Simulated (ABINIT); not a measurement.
# VAs (Pm-3m) in ABINIT: reference runs

Aim: a first look at VAs with PBE, on the cell as given and on a disturbed one.

All numbers are computed with ABINIT 10.8.3 (patched build); they aren't measurements. Logs are shortened: lines on timing, memory, paths and dates and some standing lists are left out, and cuts for length are marked. The log counts tension as positive stress, the text compression.

## (1) Starting point

It takes space group Pm-3m (No. 221, cubic). The conventional cell has a = 3.068 Å, b = 3.068 Å, c = 3.068 Å, α = 90.00°, β = 90.00°, γ = 90.00°. V (site symmetry m-3m) is surrounded by 8 As at 2.66 Å. Around As (site symmetry m-3m) lie 8 V at 2.66 Å.

The cell was built by a generator and needn't be a form met in nature.

## (2) Single point, PBE, collinear spin, ferromagnetic start

Contents of run.abi:

```
pp_dirpath "./"
pseudos "V.GGA_PBE-JTH.xml, As.GGA_PBE-JTH.xml"

acell 3*1.0
rprim
     5.7978876202     0.0000000000     0.0000000000
     0.0000000000     5.7978876202     0.0000000000
     0.0000000000     0.0000000000     5.7978876202
ntypat 2
znucl 23 33
natom 2
typat 1 2
xred
     0.0000000000     0.0000000000     0.0000000000
     0.5000000000     0.5000000000     0.5000000000

ecut 15.0
pawecutdg 30.0
pawxcdev 0

kptopt 1
ngkpt 9 9 9
nshiftk 1
shiftk 0.0 0.0 0.0

ixc 11

nband 19
occopt 3
tsmear 0.00183747

nsppol 2
spinat
     0.0000000000     0.0000000000     2.0000000000
     0.0000000000     0.0000000000     0.0000000000

nstep 100
tolvrs 1.0e-9

iomode 3
prtwf 0
prtden 0
prteig 0
prtebands 0
enunit 1
```

Potentials or basis: JTH PAW PBE v2.0.

The run is started by

```
$ abinit run.abi > log 2>&1
```

run.abo:

```text
.Version 10.8.3 of ABINIT
 Symmetries : space group Pm -3 m (#221); Bravais cP (primitive cubic)
================================================================================
 Values of the parameters that define the memory need of the present run
     intxc =       0    ionmov =       0      iscf =      17    lmnmax =      18
     lnmax =       6     mgfft =      24  mpssoang =       3    mqgrid =    3001
     natom =       2  nloc_mem =       2    nspden =       2   nspinor =       1
    nsppol =       2      nsym =      48    n1xccc =       1    ntypat =       2
    occopt =       3   xclevel =       2
       mpw =         548          nfft =       13824          nkpt =          35
 PAW method is used; the additional fine FFT grid is defined by:
   mgfftf=        30    nfftf =     27000
================================================================================
================================================================================

--------------------------------------------------------------------------------
------------- Echo of variables that govern the present computation ------------
--------------------------------------------------------------------------------
 -outvars: echo values of preprocessed input variables --------
            acell      1.0000000000E+00  1.0000000000E+00  1.0000000000E+00 Bohr
              amu      5.09415000E+01  7.49215900E+01
             ecut      1.50000000E+01 Hartree
           enunit           1
              ixc          11
         kptrlatt        9    0    0      0    9    0      0    0    9
          kptrlen      5.21809886E+01
            natom           2
            nband          19
            ngfft          24      24      24
          ngfftdg          30      30      30
             nkpt          35
           nspden           2
           nsppol           2
            nstep         100
             nsym          48
           ntypat           2
           occopt           3
        pawecutdg      3.00000000E+01 Hartree
         pawxcdev           0
           prtden           0
        prtebands           0
           prteig           0
            prtwf           0
            rprim      5.7978876202E+00  0.0000000000E+00  0.0000000000E+00
                       0.0000000000E+00  5.7978876202E+00  0.0000000000E+00
                       0.0000000000E+00  0.0000000000E+00  5.7978876202E+00
          spgroup         221
           spinat      0.0000000000E+00  0.0000000000E+00  2.0000000000E+00
                       0.0000000000E+00  0.0000000000E+00  0.0000000000E+00
           tolvrs      1.00000000E-09
           tsmear      1.83747000E-03 Hartree
            typat      1  2
           useylm           1
           xangst      0.0000000000E+00  0.0000000000E+00  0.0000000000E+00
                       1.5340549990E+00  1.5340549990E+00  1.5340549990E+00
            xcart      0.0000000000E+00  0.0000000000E+00  0.0000000000E+00
                       2.8989438101E+00  2.8989438101E+00  2.8989438101E+00
             xred      0.0000000000E+00  0.0000000000E+00  0.0000000000E+00
                       5.0000000000E-01  5.0000000000E-01  5.0000000000E-01
[... 158 lines left out ...]
 frms,max,avg= 0.0000000E+00 0.0000000E+00   0.000E+00  0.000E+00  0.000E+00 h/b

 cartesian forces (eV/Angstrom) at end:
    1     -0.00000000000000    -0.00000000000000    -0.00000000000000
    2     -0.00000000000000    -0.00000000000000    -0.00000000000000
 frms,max,avg= 0.0000000E+00 0.0000000E+00   0.000E+00  0.000E+00  0.000E+00 e/A
 length scales=  1.000000000000  1.000000000000  1.000000000000 bohr
              =  0.529177210544  0.529177210544  0.529177210544 angstroms
 Fermi (or HOMO) energy (eV) =  10.59323   Average Vxc (eV)= -11.82920
 Eigenvalues (   eV  ) for nkpt=  35  k points, SPIN UP:
 kpt#   1, nband= 19, wtk=  0.00137, kpt=  0.0000  0.0000  0.0000 (reduced coord)
 -53.77986  -27.57959  -27.57959  -27.57959  -25.17373  -25.17373  -25.15085  -25.15085
 -25.15085   -3.76199    8.53789    8.53789   11.30767   11.30767   11.30767   11.49472
  11.49472   11.49472   16.98755
 prteigrs : prtvol=0 or 1, do not print more k-points.

 Eigenvalues (   eV  ) for nkpt=  35  k points, SPIN DOWN:
 kpt#   1, nband= 19, wtk=  0.00137, kpt=  0.0000  0.0000  0.0000 (reduced coord)
 -53.77976  -27.57948  -27.57948  -27.57948  -25.17373  -25.17373  -25.15085  -25.15085
 -25.15085   -3.76200    8.53798    8.53798   11.30767   11.30767   11.30767   11.49484
  11.49484   11.49484   16.98760
 prteigrs : prtvol=0 or 1, do not print more k-points.

--- !EnergyTerms
iteration_state     : {dtset: 1, }
comment             : Components of total free energy in Hartree
kinetic             :  1.38617252442034E+01
hartree             :  4.05116871925831E+01
xc                  : -6.00224358771808E+00
Ewald energy        : -1.23376851100206E+02
psp_core            :  6.56183604328237E+00
local_psp           : -1.18405416128416E+02
PAW spherical_terms :  8.92586611091492E-01
internal            : -1.85956675725179E+02
'-kT*entropy'       : -7.44674601099551E-04
total_energy        : -1.85957420399780E+02
total_energy_eV     : -5.06015919180469E+03
...

--- !EnergyTermsDC
iteration_state     : {dtset: 1, }
comment             : '"Double-counting" decomposition of free energy'
band_energy         : -1.70866435363780E+01
Ewald energy        : -1.23376851100206E+02
psp_core            :  6.56183604328237E+00
xc_dc               : -3.88929793780179E+01
PAW spherical_terms : -1.31620449205940E+01
internal            : -1.85956682891913E+02
'-kT*entropy'       : -7.44674601099551E-04
total_energy_dc     : -1.85957427566514E+02
total_energy_dc_eV  : -5.06015938682145E+03
...

--- !EnergyTermsWithPAWCore
iteration_state     : {dtset: 1, }
comment             : 'Components of total free energy, including PAW core contributions'
Total energy        : -3.21030527119737E+03
Total energy DC     : -3.21030527836410E+03
Total energy (eV)   : -8.73568567020604E+04
Total energy DC (eV): -8.73568568970772E+04
...

 Cartesian components of stress tensor (hartree/bohr^3)
  sigma(1 1)= -1.16852564E-05  sigma(3 2)=  0.00000000E+00
  sigma(2 2)= -1.16852564E-05  sigma(3 1)=  0.00000000E+00
  sigma(3 3)= -1.16852564E-05  sigma(2 1)=  0.00000000E+00

-Cartesian components of stress tensor (GPa)         [Pressure=  3.4379E-01 GPa]
- sigma(1 1)= -3.43792111E-01  sigma(3 2)=  0.00000000E+00
- sigma(2 2)= -3.43792111E-01  sigma(3 1)=  0.00000000E+00
- sigma(3 3)= -3.43792111E-01  sigma(2 1)=  0.00000000E+00

== END DATASET(S) ==============================================================
================================================================================

 -outvars: echo values of variables after computation  --------
            acell      1.0000000000E+00  1.0000000000E+00  1.0000000000E+00 Bohr
           etotal     -1.8595742757E+02
            fcart     -0.0000000000E+00 -0.0000000000E+00 -0.0000000000E+00
                      -0.0000000000E+00 -0.0000000000E+00 -0.0000000000E+00
            rprim      5.7978876202E+00  0.0000000000E+00  0.0000000000E+00
                       0.0000000000E+00  5.7978876202E+00  0.0000000000E+00
                       0.0000000000E+00  0.0000000000E+00  5.7978876202E+00
           strten     -1.1685256359E-05 -1.1685256359E-05 -1.1685256359E-05
                       0.0000000000E+00  0.0000000000E+00  0.0000000000E+00
           xangst      0.0000000000E+00  0.0000000000E+00  0.0000000000E+00
                       1.5340549990E+00  1.5340549990E+00  1.5340549990E+00
             xred      0.0000000000E+00  0.0000000000E+00  0.0000000000E+00
                       5.0000000000E-01  5.0000000000E-01  5.0000000000E-01
 Calculation completed.
```

Wall time 45 s (1 thread of Arm Neoverse V1, shared host); peak memory 0.12 GiB.

Results:

| Quantity | Value |
| --- | --- |
| Free energy | -5060.1594 eV |
| Pressure | 0.3 GPa |
| Band gap on the k mesh | none (metal or under the smearing width) |
| Net moment | 0.00 μB per cell |
| Valence electrons inside the program's atomic spheres | V 11.16; As 12.74 |

## (3) Single point, PBE, collinear spin, ferromagnetic start (atoms moved at random, drawn with an rms of 0.05 Å)

Edit run.abi of step 2 so:

```diff
@@ -13,6 +13,9 @@
 xred
-     0.0000000000     0.0000000000     0.0000000000
-     0.5000000000     0.5000000000     0.5000000000
+     0.0094060000    -0.0027410000    -0.0019480000
+     0.5056950000     0.4980120000     0.5088280000
+chkprim 0
+chksymtnons 0
+tolsym 1.0e-6
 
-ecut 15.0
+ecut 408.170794 eV
 pawecutdg 30.0
@@ -29,3 +32,3 @@
 occopt 3
-tsmear 0.00183747
+tsmear 0.05 eV
 
@@ -44,2 +47 @@
 prtebands 0
-enunit 1
```

Potentials or basis: JTH PAW PBE v2.0.

The run is started by

```
$ abinit run.abi > log 2>&1
```

Wall time 6.3 min (1 thread of Arm Neoverse V1, shared host); peak memory 0.28 GiB.

It converged, with:

| Item | Value |
| --- | --- |
| Free energy | -5060.1573 eV |
| Pressure | 0.4 GPa |
| Largest force | 0.123 eV/Å |
| Band gap on the k mesh | none (metal or under the smearing width) |
| Net moment | 0.00 μB per cell |
| Valence electrons inside the program's atomic spheres | V 11.17; As 12.72 |

Forces in eV/Å, atoms in the order of the input:
```
V   -0.043  0.009  0.115
As   0.043 -0.009 -0.115
```

Stress tensor (GPa, compression positive):
```
 0.42  0.00 -0.08
 0.00  0.42  0.02
-0.08  0.02  0.36
```

Levels at points of the mesh, in eV from the Fermi level:
Spin up:
| k point | band 12 | band 13 | band 14 | band 15 | band 16 | band 17 |
| --- | --- | --- | --- | --- | --- | --- |
| (0.00, 0.00, 0.00) | -2.06 | 0.68 | 0.69 | 0.73 | 0.90 | 0.93 |
Spin down:
| k point | band 12 | band 13 | band 14 | band 15 | band 16 | band 17 |
| --- | --- | --- | --- | --- | --- | --- |
| (0.00, 0.00, 0.00) | -2.06 | 0.68 | 0.69 | 0.73 | 0.90 | 0.93 |
